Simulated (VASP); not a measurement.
## VASP 6.6.1 run: CaF2

INCAR

```
ISMEAR = -1
SIGMA = 0.02
MAGMOM = 1.0 1.0
IBRION = -1
LREAL = .FALSE.
NBANDS = 19
ENCUT = 520
NSW = 0
LASPH = .TRUE.
LCHARG = .FALSE.
ISIF = 2
NELM = 86
EDIFF = 1E-7
PREC = Accurate
GGA = PE
LWAVE = .FALSE.
ISPIN = 2
```

KPOINTS

```
KPOINTS created by Atomic Simulation Environment
0
Gamma
8 8 8
0 0 0
```

POSCAR

```
Ca F
 1.0000000000000000
     0.0667206810000000    2.7863136545999998    2.7863136545999998
     2.7863136545999998    0.0667206810000000    2.7863136545999998
     2.7863136545999998    2.7863136545999998    0.0667206810000000
 Ca  F
   1   2
Cartesian
 -0.0000000000000000  0.0000000000000000  0.0000000000000000
  1.4040200647449286  1.4040200647449286  1.4040200647449288
  4.2353279254550706  4.2353279254550706  4.2353279254550706
```

The recommended PBE PAW datasets give the neutral cell 24 valence electrons.

Command

```
mpirun -np 1 vasp_std
```

Standard output (part)

```
POSCAR found type information on POSCAR CaF
 POSCAR found :  2 types and       3 ions
|     EEEEEEE  RRRRRR   RRRRRR   OOOOOOO  RRRRRR      ###     ###     ###     |
|     E        R     R  R     R  O     O  R     R     ###     ###     ###     |
|     E        R     R  R     R  O     O  R     R     ###     ###     ###     |
|     EEEEE    RRRRRR   RRRRRR   O     O  RRRRRR       #       #       #      |
|     E        R    R   R    R   O     O  R    R      ###     ###     ###     |
|     EEEEEEE  R     R  R     R  OOOOOOO  R     R     ###     ###     ###     |
|     ERROR: You have set 2 value(s) for MAGMOM; however for                  |
|     spin-polarized calculations (ISPIN=2), MAGMOM has to be a list of       |
|     NIONS values. NIONS=3 in your calculation.                              |
|       ---->  I REFUSE TO CONTINUE WITH THIS SICK JOB ... BYE!!! <----       |
```

VASP stopped before the first electronic step.

Q: Why shouldn't this run be trusted?

A: Too few starting moments. VASP stopped before the first electronic step.

The VASP run behind this (3 atoms in its input) lasted 0.9 s of wall time on one MPI rank of Intel Xeon Platinum 8488C. The host was shared with other jobs.
